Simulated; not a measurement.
Level of theory: DFT PBE, scalar-relativistic, plane waves, PAW. All cells share a 420 eV cutoff and Γ-centred k meshes spaced at most about 0.3 Å⁻¹ (about 0.25 or finer for metals, 2π included). No spin polarisation in the final relaxations.

These are static total energies at zero pressure. All come from trial cells, and lower structures may exist.

Question: These unrelaxed guesses for NaW2Au are each relaxed within their symmetry. Order them by the energy at which they end, lowest first.
A.

```xyz
4
Lattice="3.2333 0.0000 0.0000 0.0000 3.2333 0.0000 0.0000 0.0000 6.4500" Properties=species:S:1:pos:R:3 pbc="T T T"
Na    1.6166    1.6166    0.0000
W     0.0000    0.0000    4.8887
W     0.0000    0.0000    1.5612
Au    1.6166    1.6166    3.2250
```

B.

```xyz
4
Lattice="3.1564 0.0000 0.0000 0.0000 3.1564 0.0000 0.0000 0.0000 7.7305" Properties=species:S:1:pos:R:3 pbc="T T T"
Na    0.0000    0.0000    0.0000
W     1.5782    1.5782    1.7668
W     1.5782    1.5782    5.9637
Au    0.0000    0.0000    3.8653
```

Answer: B (ends in P4/mmm, 0 meV/atom), A (ends in P4/mmm, 0.36 eV/atom). Even the lowest end lies +0.86 eV/atom against the elements.

Spin–orbit coupling, which can matter for Au and W, is left out. Cells relaxed within their symmetry can be saddle points. Some types were kept out of the candidates beforehand, so the set may lack a known form.

Of two of the runs behind this (PBE cell relaxation; inputs of 4 atoms), the shorter took 32 s of wall time and the longer 2 min, on one thread of Intel Xeon Platinum 8488C (Sapphire Rapids). Launch command: `dft run input.yaml --threads 1 --pin off --max-ram 2560MiB --backend cpu --events-out ev --progress --plain --runs-dir out`. The hosts were shared with other jobs. The program was a development build.
